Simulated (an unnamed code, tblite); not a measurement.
## A script for CdS (GFN2-xTB)

These are simulated results from tblite 0.8.0, not measurements. The cell was built from a prototype and was relaxed with r2SCAN in plane waves (unnamed code). Not every such cell is a known phase. All runs are without spin polarisation.

Space group F-43m (No. 216), cubic; a = 5.878 Å in the conventional setting, 25.39 Å³ an atom. Around Cd lie 4 S at 2.55 Å; around S lie 4 Cd at 2.55 Å.

tblite solves periodic systems at the zone centre alone, so the script builds a cluster of 2×2×2 conventional cells (64 atoms), which folds in a coarse mesh of k points.

Input script:

```python
import json
from ase import Atoms
from ase.build import make_supercell
from ase.units import Bohr, GPa, Hartree
from tblite.interface import Calculator

atoms = Atoms(['Cd', 'S'],
              cell=[[-0.0, 2.939215, 2.939215], [2.939215, 0.0, 2.939215], [2.939215, 2.939215, 0.0]],
              scaled_positions=[[-0.0, 0.0, 0.0], [0.25, 0.25, 0.25]],
              pbc=True)
cluster = make_supercell(atoms, [[-2, 2, 2], [-2, -2, 2], [2, -2, 2]])
calc = Calculator('GFN2-xTB', cluster.numbers, cluster.positions / Bohr, lattice=cluster.cell[:] / Bohr, periodic=cluster.pbc)
calc.set('temperature', 0.02 / Hartree)
calc.set('max-iter', 150)
res = calc.singlepoint()
levels = res.get('orbital-energies') * Hartree
nv = round(res.get('orbital-occupations').sum() / 2)
cells = len(cluster) // len(atoms)
out = {'energy_per_cell': res.get('energy') * Hartree / cells, 'homo': levels[nv - 1], 'lumo': levels[nv],
       'stress': (-res.get('virial') * Hartree / cluster.get_volume() / GPa).tolist(), 'charges': res.get('charges')[:len(atoms)].tolist(), 'electrons': 2 * nv / cells}
json.dump(out, open('results.json', 'w'))
for key, value in out.items():
    print(key, value)
```

Command: `python run.py`.

What it printed:

```
------------------------------------------------------------
  cycle        total energy    energy error   density error
------------------------------------------------------------
      1     -114.8699970845  -1.1512250E+02   4.6053339E-01
      2     -125.6243714104  -1.0754374E+01   1.2737141E-01
      3     -125.8264884573  -2.0211705E-01   4.7846878E-02
      4     -125.7918523920   3.4636065E-02   3.1582181E-02
      5     -125.6198842299   1.7196816E-01   5.2730651E-02
      6     -125.8382675721  -2.1838334E-01   1.9014659E-02
      7     -125.8644738581  -2.6206286E-02   5.2572740E-03
      8     -125.8640466514   4.2720670E-04   5.4326991E-03
      9     -125.8662745144  -2.2278630E-03   3.5331558E-04
     10     -125.8662795017  -4.9873013E-06   5.3427730E-05
     11     -125.8662790931   4.0858522E-07   8.7497709E-05
     12     -125.8662797325  -6.3934964E-07   9.0253093E-06
------------------------------------------------------------

energy_per_cell -107.03112266409707
homo -10.285859557392799
lumo -9.942855262761979
stress [[2.6686064441902797, -3.224990556996666e-06, 3.224993405016273e-06], [-3.224990557189444e-06, 2.6686064441904973, 3.2249934818529397e-06], [3.224993405023737e-06, 3.2249934818003873e-06, 2.6686064441904023]]
charges [0.39967827122710853, -0.39968013897876603]
electrons 8.0
```

The cycle table is in hartree for the whole cluster, and the lines after it are in eV (the energy for one cell). The printed stress is in GPa and positive in compression, and the pressure is its mean diagonal.

GFN2-xTB gives a gap of 0.34 eV. On the same cell, plane-wave PBE (unnamed code, 8×8×8 k points and the special points) gives a gap of 1.10 eV and r2SCAN a gap of 1.54 eV; on shared hosts these took about 2.6 and 6.6 core-seconds on the 2-atom cell. Semilocal gaps usually lie below measured ones. xTB was fitted to molecules, so gaps, charges and pressures of solids can be far off, and the gap also depends on the size of the cluster.

The same script was run on cells scaled at fixed shape and fractional coordinates:

```csv
volume (Å³/atom),energy (meV/atom),"pressure (GPa, positive in compression)",gap (eV)
22.34,106.1,9.47,1.28
23.87,37.6,5.43,0.74
25.39,0.0,2.67,0.34
26.92,-15.7,0.76,0.09
28.44,-17.1,-0.07,0.00
```

A Birch-Murnaghan fit puts the minimum at 27.81 Å³/atom, 9.5 % above the given cell, with a bulk modulus of 22.3 GPa at fixed shape.

xTB was fitted mostly to molecules, and a small cluster samples few k points, so gaps, pressures and kinks along a curve can be far from a solid's.

The runs are scalar-relativistic, without spin-orbit coupling.
